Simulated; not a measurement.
# Two states of LuNi5

```
Lu Ni
1.0
     4.92425    0.00000    0.00000
    -2.45583    4.26861    0.00000
     0.00000    0.00000   19.12130
Lu Ni
1 5
Cartesian
  4.7155 0.0687 8.5566
  -0.0089 4.0430 10.4759
  1.0489 2.1317 10.6213
  -1.1327 2.0371 10.5858
  -0.0161 2.7962 8.6395
  2.4330 1.2914 8.5000
```

The numbers come from plane-wave PAW DFT: LDA, with U = 6.31 eV and J = 0.74 eV on Ni d (all-electron-ortho-atomic projectors), dipole correction along c with an applied field of -0.165 V/Å, 420 eV, 4×4×1 Γ-centred k points, gaussian occupations (width 0.0575 eV). Nothing was relaxed.

State A: Ni2 up, Ni3 down, Ni4 up, Ni6 up (collinear spin). State B: Ni2 up, Ni3 up, Ni4 up, Ni5 up (collinear spin).

Compare the two self-consistent states.

State A is lower by 31.4 meV an atom at zero smearing.

| state | free energy (meV/atom) | largest moment in a small sphere (μB) | net moment (μB/cell) | gap on mesh (eV) | pressure (GPa) | largest force (eV/Å) |
| --- | --- | --- | --- | --- | --- | --- |
| A | 0.0 | 0.95 | 1.94 | metal | -0.6 | 3.55 |
| B | 31.4 | 0.94 | 3.91 | metal | -0.5 | 3.65 |

Origin: a slab in vacuum, so it need not be a known compound. Caveats: the exchange-correlation potential is rough where the density is thin; the k mesh is coarse if the cell is a metal; atoms or cell far from equilibrium; stress is the mean over slab and vacuum.

Of two timed runs behind this (inputs of 6 atoms), the shorter needed 3.8 min of wall time and the longer 6.9 min, on one thread (processor not recorded). The program was a development build.
